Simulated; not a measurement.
An input:

```yaml
crystal:
  lattice:
    - [0.0, 1.8509331763, 1.8509331763]
    - [1.8509331763, 0.0, 1.8509331763]
    - [1.8509331763, 1.8509331763, 0.0]
  atoms:
    - { symbol: Cu, position: [0.0, 0.0, 0.0] }
hamiltonian:
  xc: b3lyp
  pseudopotentials:
    kind: paw
    paw:
      Cu: "pseudopotentials/Cu.paw"
basis:
  ecutwfc: 420
  fft_grid_basis: typed
kpoints:
  mp_grid: { grid: [8, 8, 8], shift: [0, 0, 0] }
magnetization:
  spin_polarized: false
scf:
  occupations: { method: fermi_dirac, width: 0.1 }
```

and its output:

```
Engine: dft, x86_64-unknown-linux-gnu
Pseudopotentials: kind: paw
Pseudopotential: Cu, paw, valence charge 19, recommended cutoff 420 eV (normal) 
Functional definition: B3LYP
  parameter a0 = 0.2
  parameter ax = 0.72
  parameter ac = 0.81
  exchange = (1 - a0 - ax)*slater_x + ax*b88_x + a0*exact_x
  correlation = (1 - ac)*vwn_rpa_c + ac*lyp_c
Crystal: 1 atoms, lattice volume = 12.682 Å³
Basis set: ecut = 420 eV, 259 PW (Γ), exchange–correlation on 36×36×36 points (8 copies of the dense FFT grid, shifted against one another)
Bands: 14, of which v1, the nominal top of the filled ones, is band 10 counted from 1 (9 counted from 0)
Symmetry: 48 space group operations
Space group: Fm-3m (ITA 225), of the structure as read, at distance tolerance 2.3e-5 Å
k-points: 29 of 512
Non-local potential: Cu, projectors of the file, l = 0: 3, l = 1: 2, l = 2: 3, l = 3: 1
PAW form: soft (Blöchl's): semilocal exchange-correlation on the pseudo side does not see the compensation charge
PAW frozen core: Cu, regenerated for the run's functional, and the local potential with it (the file was generated under x = pbe(κ = 0.804, μ = 0.2195149727645171), c = pbe(β = 0.06672455060314922))
PAW one-centre angular grid: Cu, 590 points (default); XC on 64 Gauss nodes
Initial density: superposition of atomic densities (neutral atoms: chi_scale 0, normalization atom), corrected by the library's trained network
Initial wavefunctions: pseudopotential atomic-orbital guess
Functional: x = 0.1 slater + 0.9 b88, c = 0.19 vwn_rpa + 0.81 lyp, warm-up for x = 0.08 slater + 0.72 b88 + 0.2 exact, c = 0.19 vwn_rpa + 0.81 lyp
SCF iter   1: F=—  HF=-6632.351952 eV  |F-HF|=—  |Δ(HF+E_count)|=         —  Δρ=1.82e-2  dr2=3.02e-2  ethr=1.77e-3  ⟨swp⟩=7.7  Hψ=1832  notcnv=0
iter 2 solved again at ethr=5.17e-6 eV; its pass at ethr=1.59e-4 eV (dr2=9.82e-4 eV) is discarded
SCF iter   2: F=—  HF=-6632.347080 eV  |F-HF|=—  |Δ(HF+E_count)|=   4.87e-3  Δρ=3.05e-3  dr2=8.53e-4  ethr=5.17e-6  ⟨swp⟩=3.1  Hψ=1633  notcnv=0  defer=1
eigensolver tolerance schedule: the retry pair's looser diagonalisation over-reported the residual by 0.15 of it (diagonalisation noise at 0.16 of the residual, at the tolerance the schedule requests for it); recorded, not acted on — ethr = c·dr2/N_el stays at c = 1.0e-1
SCF iter   3: F=—  HF=-6632.347072 eV  |F-HF|=—  |Δ(HF+E_count)|=   8.44e-6  Δρ=1.77e-3  dr2=3.33e-4  ethr=4.49e-6  ⟨swp⟩=2.6  Hψ=713  notcnv=0
SCF iter   4: F=—  HF=-6632.347073 eV  |F-HF|=—  |Δ(HF+E_count)|=   1.35e-6  Δρ=1.82e-4  dr2=2.44e-6  ethr=1.75e-6  ⟨swp⟩=2.0  Hψ=687  notcnv=0
SCF iter   5: F=—  HF=-6632.347075 eV  |F-HF|=—  |Δ(HF+E_count)|=   2.07e-6  Δρ=3.58e-5  dr2=7.31e-8  ethr=1.28e-8  ⟨swp⟩=3.3  Hψ=950  notcnv=0
SCF iter   6: F=—  HF=-6632.347075 eV  |F-HF|=—  |Δ(HF+E_count)|=   4.02e-8  Δρ=9.25e-6  dr2=5.30e-9  ethr=3.85e-10  ⟨swp⟩=3.0  Hψ=844  notcnv=0
SCF iter   7: F=-6632.347075 eV  HF=-6632.347075 eV  |F-HF|=6.37e-12  |Δ(HF+E_count)|=  8.29e-10  Δρ=1.02e-6  dr2=5.27e-11  ethr=2.79e-11  ⟨swp⟩=3.0  Hψ=733  notcnv=0
SCF 1 converged in 7 iterations: F = -6632.347075 eV  dr2 = 5.27e-11
Initial density: handed on by an earlier stage of this run
Initial wavefunctions: those handed on with the density
Functional: x = 0.08 slater + 0.72 b88 + 0.2 exact, c = 0.19 vwn_rpa + 0.81 lyp
Frozen-core exchange: fock
iter 1 solved again at ethr=1.28e-3 eV; its pass at ethr=1.00e-1 eV (dr2=2.43e-1 eV) is discarded
SCF iter   1: F=—  HF=-6632.126246 eV  |F-HF|=—  |Δ(HF+E_count)|=         —  Δρ=5.89e-2  dr2=2.64e-1  ethr=1.28e-3  ⟨swp⟩=2.4  Hψ=1635  notcnv=0
SCF iter   2: F=—  HF=-6632.131991 eV  |F-HF|=—  |Δ(HF+E_count)|=   5.75e-3  Δρ=3.92e-2  dr2=1.01e-1  ethr=1.28e-3  ⟨swp⟩=3.1  Hψ=1091  notcnv=0
SCF iter   3: F=—  HF=-6632.079393 eV  |F-HF|=—  |Δ(HF+E_count)|=   5.26e-2  Δρ=9.83e-3  dr2=8.29e-3  ethr=5.20e-4  ⟨swp⟩=3.0  Hψ=977  notcnv=0
SCF iter   4: F=—  HF=-6632.077796 eV  |F-HF|=—  |Δ(HF+E_count)|=   1.60e-3  Δρ=3.09e-4  dr2=1.05e-5  ethr=4.13e-5  ⟨swp⟩=2.2  Hψ=698  notcnv=0  defer=2
SCF iter   5: F=—  HF=-6632.077831 eV  |F-HF|=—  |Δ(HF+E_count)|=   3.53e-5  Δρ=1.21e-4  dr2=1.76e-6  ethr=3.91e-8  ⟨swp⟩=4.0  Hψ=1294  notcnv=0  defer=1
SCF iter   6: F=-6632.077829 eV  HF=-6632.077830 eV  |F-HF|=1.38e-6  |Δ(HF+E_count)|=   1.57e-6  Δρ=1.10e-4  dr2=8.21e-7  ethr=7.93e-9  ⟨swp⟩=2.1  Hψ=701  notcnv=0  defer=1
SCF 2 stopped early in 6 iterations: F = -6632.077829 eV  dr2 = 8.21e-7
hybrid outer 1: dexx = +1.106e-2 eV, tail = 5.68e-5 eV
Frozen-core exchange: fock
SCF iter   1: F=—  HF=-6632.078190 eV  |F-HF|=—  |Δ(HF+E_count)|=         —  Δρ=1.38e-4  dr2=1.76e-6  ethr=1.50e-6  ⟨swp⟩=3.0  Hψ=852  notcnv=0
iter 2 solved again at ethr=8.14e-10 eV; its pass at ethr=9.02e-9 eV (dr2=1.55e-7 eV) is discarded
SCF iter   2: F=—  HF=-6632.078191 eV  |F-HF|=—  |Δ(HF+E_count)|=   5.41e-7  Δρ=6.07e-5  dr2=1.73e-7  ethr=8.14e-10  ⟨swp⟩=2.1  Hψ=1674  notcnv=0  defer=1
SCF iter   3: F=—  HF=-6632.078191 eV  |F-HF|=—  |Δ(HF+E_count)|=   8.12e-8  Δρ=3.41e-5  dr2=1.04e-7  ethr=7.86e-10  ⟨swp⟩=4.0  Hψ=1026  notcnv=0
SCF iter   4: F=-6632.078190 eV  HF=-6632.078190 eV  |F-HF|=2.29e-8  |Δ(HF+E_count)|=   2.31e-8  Δρ=1.78e-5  dr2=2.65e-8  ethr=5.32e-10  ⟨swp⟩=2.0  Hψ=690  notcnv=0  defer=1
SCF 3 converged in 4 iterations: F = -6632.078190 eV  dr2 = 2.65e-8
hybrid outer 2: dexx = +4.852e-7 eV, tail = 9.37e-8 eV, Δε = 5.63e-3 eV (about 3.62e-4 eV left of the loop's levels)
hybrid SCF converged: 2 outer / 10 inner (+7 warm-up), last move |dexx| = 4.85e-7 eV, tail = 9.37e-8 eV
Stability not checked: this state was not tested for a lower state beside it, because the functional holds exact exchange (a hybrid, or Hartree-Fock), whose exchange loop this test does not read (fock_operator; see scf.lower_state_search)
Free energy (F): -6632.078191 eV
Frozen-core exchange: fock
Harris-Foulkes:  -6632.078191 eV  (|F-HF|=2.29e-8)
Internal energy: -6632.069795 eV  (E = F + TS)
E sigma→0 (E₀):  -6632.073993 eV
Entropy (-TS):   -0.008395 eV (-8.395 meV/atom)
Fermi energy:    14.931038 eV
--- Per-component energies (eV) ---
  E_band       = -430.843200
  E_kinetic    = 301.024982
  E_local      = -4203.161152  (includes V_loc(G=0)·N_el)
  E_nonlocal   = 397.039878
  E_hartree    = 1861.086078
  E_xc         = -72.274006
  E_vxc        = -92.616407  (∫ρ·V_xc dr)
  E_exx        = -93.398037  (= α·E_x^exact, valence–valence)
  E_paw        = -1603.134414  (= ΣΔE_a)
  E_vpaw       = -368.494029  (= ΣTr[D̂ρ^β])
  E_aug_tail   = 0.000217  (compensation charges beyond the density's cutoff)
  E_ewald      = -3219.100577
  E_core_change = -0.152765  (= ΣΔE_core)
  E_smearing   = -0.008395  (= −TS)
  E_closure    = 0.000000  (closes the sum)
  Σ components = -6632.078191   (vs F -6632.078191, Δ=0.00e0)
--- Band table (eV; the first three rows and the last of 29) ---
  k-point 0: bands = ["-101.9651", "-58.1299", "-58.1299", "-58.1299", "5.4293", "10.9547", "10.9547", "10.9547", "11.6877", "11.6877", "38.8582", "40.7878"]
  k-point 1: bands = ["-101.9635", "-58.1440", "-58.1325", "-58.1325", "6.0144", "10.8636", "11.0465", "11.0465", "11.6662", "11.6662", "34.8066", "39.3030"]
  k-point 2: bands = ["-101.9594", "-58.1773", "-58.1384", "-58.1384", "7.6173", "10.8392", "11.0922", "11.0922", "11.8148", "11.8148", "28.4976", "38.4826"]
  k-point 28: bands = ["-101.9499", "-58.1963", "-58.1963", "-58.1703", "9.9644", "10.5783", "10.5783", "11.7007", "12.5201", "22.2789", "22.2789", "24.4484"]
  guard bands above this table: 2 of the run's 14 bands. The solve was not asked for them (output.publish_guard_bands: true or output.eigenvalues: true publishes all)
```

Run time: the run behind this took 2.2 s of wall time on 4 threads (processor not recorded). The program was a development build.
